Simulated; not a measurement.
Pressure against volume in BW2

The structure comes from a generated guess, relaxed at this level; another structure or a mixture of phases may lie lower.

Theory: DFT PBE, scalar-relativistic, plane waves, PAW. Plane waves to 420 eV, a 12×12×8 mesh through Γ for the 3-atom cell and 0.10 eV Gaussian smearing; no spin polarisation.

```yaml
crystal:
  lattice:
    - [3.09092, 0.00000, 0.00000]
    - [-1.54546, 2.67682, 0.00000]
    - [0.00000, 0.00000, 4.73459]
  atoms:
    - { symbol: B, position: [0.00000, 0.00000, 0.00000] }
    - { symbol: W, position: [0.33333, 0.66667, 0.26253] }
    - { symbol: W, position: [0.66667, 0.33333, 0.73747] }
```

The cell was set to several volumes, with shape and atoms relaxed at each where symmetry leaves them free. Pressure is positive in compression, and energies count from the lowest row. No row has a gap on its mesh.

| row | V (Å³/atom) | P (GPa) | ΔE (meV/atom) |
| --- | --- | --- | --- |
| 1 | 11.491 | 48.63 | 212.6 |
| 2 | 11.883 | ? | ? |
| 3 | 12.274 | 20.46 | 47.3 |
| 4 | 12.666 | 9.41 | 11.1 |
| 5 | 13.058 | 0.00 | 0.0 |
| 6 | 13.449 | -7.99 | 10.1 |
| 7 | 13.841 | -14.76 | 38.2 |
| 8 | 14.364 | -22.06 | 98.9 |

Question: Find B = −V·ΔP/ΔV from rows 4 and 6 and from rows 1 and 3, and from the two its slope B′ and its value B0 at zero pressure.

Answer: Rows 4 and 6 give −(12.666 + 13.449)/2 × (-7.99 − (9.41))/(13.449 − 12.666) = 290.2 GPa at a mean pressure of 0.71 GPa. Rows 1 and 3 give −(11.491 + 12.274)/2 × (20.46 − (48.63))/(12.274 − 11.491) = 427.5 GPa at a mean pressure of 34.55 GPa. So B′ = (427.5 − 290.2)/(34.55 − (0.71)) = 4.06 and B0 = 290.2 − 4.06 × (0.71) = 287.3 GPa. A third-order Birch–Murnaghan fit to all the energies gives B0 = 287.9 GPa and B′ = 4.4.

Question: Estimate the pressure and energy of row 2.

Answer: From row 5, V0 = 13.058 × (1 + (0.00)/287.3) = 13.058 Å³/atom. Murnaghan's form P = (B0/B′)·[(V0/V)^B′ − 1] gives (287.3/4.06) × [(13.058/11.883)^4.06 − 1] = 33.01 GPa; the computed pressure is 33.43 GPa, so the estimate is off by -0.42 GPa. The work of compression from row 3, with the mean of the two pressures, gives ΔE = 47.3 + (33.01 + 20.46)/2 × (12.274 − 11.883)/160.2 × 1000 = 112.6 meV/atom (1 eV/Å³ = 160.2 GPa); the computed value is 112.7 meV/atom.

These runs have no spin–orbit coupling, which can matter for W. The cell is a metal run without spin; a magnetic state may lie lower. All volumes keep the k mesh of the relaxed cell. A later test with randomly moved atoms came back to the same energy, though modes that don't fit the test's cell weren't probed.

Wall time of the runs with 3 atoms in the input, where recorded: PBE cell relaxation (2 runs), 23 to 52 s each; PBE fixed-volume relaxation (7 runs), 32 to 53 s each. They ran on one thread of Intel Xeon Platinum 8375C (Ice Lake). Launch command: `dft run input.yaml --threads 1 --pin off --max-ram 2560MiB --backend cpu --events-out ev --progress --plain --runs-dir out`. The times give a sense of scale, and aren't a controlled comparison. The hosts were shared with other jobs. The program was a development build.
